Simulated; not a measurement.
All numbers below come from an electronic-structure code, DFT PBE, scalar-relativistic, plane waves, PAW. All cells share a 420 eV cutoff and Γ-centred k meshes spaced at most about 0.3 Å⁻¹ (about 0.25 or finer for metals, 2π included). Spin is collinear in cells that carry moments; the others ran without spin or lost their moments.

These are static total energies at zero pressure.

Two forms of Zr2Br3Cl were relaxed alike.

A. (parallel moments up to 0.9 μB)

Space group P6/mmm (No. 191). a = 6.474 Å, b = 6.474 Å, c = 4.287 Å, α = 90.00°, β = 90.00°, γ = 120.00°
```tsv
atom	site	symmetry	x	y	z
Zr	2c	-6m2	0.3333	0.6667	0.0000
Br	3g	mmm	0.5000	0.0000	0.5000
Cl	1a	6/mmm	0.0000	0.0000	0.0000
```

B. (no moments)

Space group Cmmm (No. 65). a = 5.971 Å, b = 11.003 Å, c = 4.680 Å, α = 90.00°, β = 90.00°, γ = 90.00°
| atom | site | symmetry | x | y | z |
| --- | --- | --- | --- | --- | --- |
| Zr | 4f | ..2/m | 0.7500 | 0.2500 | 0.5000 |
| Br | 4i | m2m | 0.0000 | 0.3063 | 0.0000 |
| Br | 2c | mmm | 0.5000 | 0.0000 | 0.5000 |
| Cl | 2a | mmm | 0.0000 | 0.0000 | 0.0000 |

Question: Which arrangement of the elements on these sites is preferred, and by what margin?

Answer: A is lower, by 53 meV/atom. The two share one framework of sites and differ in which element sits where. A has space group P6/mmm (No. 191), 25.9 Å³/atom and no gap on its mesh; B has space group Cmmm (No. 65), 25.6 Å³/atom and no gap. Counting Br or Cl atoms around Zr (for each partner element, those within 1.25 times its shortest distance or 1.15 times the sum of covalent radii, where it is the nearest in units of that sum or under 1.3), A and B both have Zr 6. Their magnetic states differ too, which can make part of the margin. Both come from invented guesses. The lowest form computed isn't among them: it has space group P-6m2 (No. 187), 28.6 Å³/atom and lies 166 meV/atom below the best shown.

Another magnetic order may lie lower. Cells relaxed within their symmetry can be saddle points.
